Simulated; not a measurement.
Runs of the program on CuO. It takes space group P-6m2 (No. 187, hexagonal). The conventional cell has a = 2.836 Å, b = 2.836 Å, c = 2.768 Å, α = 90.00°, β = 90.00°, γ = 120.00°. Around Cu (site symmetry -6m2) lie 6 O at 2.14 Å. O (site symmetry -6m2) has 6 Cu at 2.14 Å as nearest neighbours. Measurements of this composition are mostly on another form, of space group No. 15.

| task | level | U | cell | k mesh | cutoff (eV) | points for each segment of the path | hubbard projectors | double counting | atoms under strain | share of exact exchange | mesh quality | gap on the mesh (eV) | pressure (GPa) | relaxed volume (Å³/atom) |
| --- | --- | --- | --- | --- | --- | --- | --- | --- | --- | --- | --- | --- | --- | --- |
| relaxation of cell and atoms | r2SCAN | - | relaxed | 11 × 11 × 10 | 500 | - | - | - | - | - | not flagged | none | 0.0 | (b) |
| band structure | LDA | - | as given | 11 × 11 × 10 | 420 | 14 | - | - | - | - | not flagged | none | -16.3 | - |
| relaxation of cell and atoms | PBEsol+U | Cu d U = 5.3 eV | relaxed | 11 × 11 × 10 | 420 | - | ortho-atomic (the default) | fll (the default) | - | - | not flagged | none | 0.0 | 9.39 |
| elastic constants | PBE | - | as given | 9 × 9 × 8 | 420 | - | - | - | relaxed | - | not flagged | none | -0.6 | - |
| band structure | r2SCAN+U | Cu d U = 5.3 eV | as given | 11 × 11 × 10 | 500 | 14 | ortho-atomic (the default) | fll (the default) | - | - | not flagged | none | -4.3 | - |
| density of states | PBE | - | as given | 11 × 11 × 10 | 420 | - | - | - | - | - | not flagged | none | -0.5 | - |
| single point | PBE | - | as given | 11 × 11 × 10 | 500 | - | - | - | - | - | not flagged | none | -0.6 | - |
| single point | PBE | - | as given | 5 × 5 × 4 | 420 | - | - | - | - | - | coarse | none | -0.4 | - |
| single point | HSE06 form with a typed share of exact exchange | - | as given | 6 × 6 × 6 | 420 | - | - | - | - | 0.15 | coarse | none | (a) | - |
| band structure | BLYP | - | as given | 11 × 11 × 10 | 420 | 14 | - | - | - | - | not flagged | none | 7.2 | - |
| relaxation of cell and atoms | PBE+U | Cu d U = 5.3 eV | relaxed | 11 × 11 × 10 | 420 | - | ortho-atomic (the default) | fll (the default) | - | - | not flagged | none | 0.0 | 9.92 |
| band structure | PBEsol | - | as given | 11 × 11 × 10 | 420 | 14 | - | - | - | - | not flagged | none | (c) | - |

Alike in all rows: potentials or basis built-in PAW; no spin polarisation; smearing fermi-dirac 0.05 eV.

Question: Estimate the missing entries.

Answer: (a) -4.2; (b) 9.30; (c) -9.4.

Caveats: some runs use coarse meshes; an odd number of electrons without spin polarisation forces a metal; a magnetic or distorted state may lie lower; the run has no spin polarisation; semilocal functionals often make such compounds metallic where correlation or magnetic order opens a gap, which also shifts bond lengths (some runs); the PAW data sets come from PBE, with cores solved anew for the run's functional, which leaves a small shift of forces and pressure (some runs); the plane-wave basis is chosen anew once the cell has moved, so the energies of steps on either side of that aren't comparable (some runs); U without spin polarisation on a metal has little footing (some runs).

A gap of «none» marks a metal or a gap under the smearing width.

Run times: 12 timed runs behind this (inputs of 2 atoms) took 0.49 to 73 s of wall time each (median 7 s), on 2 threads of Arm Neoverse V1 or Arm Neoverse V2. For example: PBE single point (2 runs), 0.49 to 2.3 s each; PBEsol band structure, 3.6 s; LDA band structure, 5 s; PBE+U cell relaxation, 19 s; PBEsol+U cell relaxation, 20 s; PBE elastic-constant run, 73 s. Launch command: `dft run input.yaml --threads 2 --pin off --max-ram 5632MiB --backend cpu --events-out ev --progress --plain --runs-dir out`. This isn't a like-for-like benchmark. The hosts were shared, so the times are rough. The program was a development build.
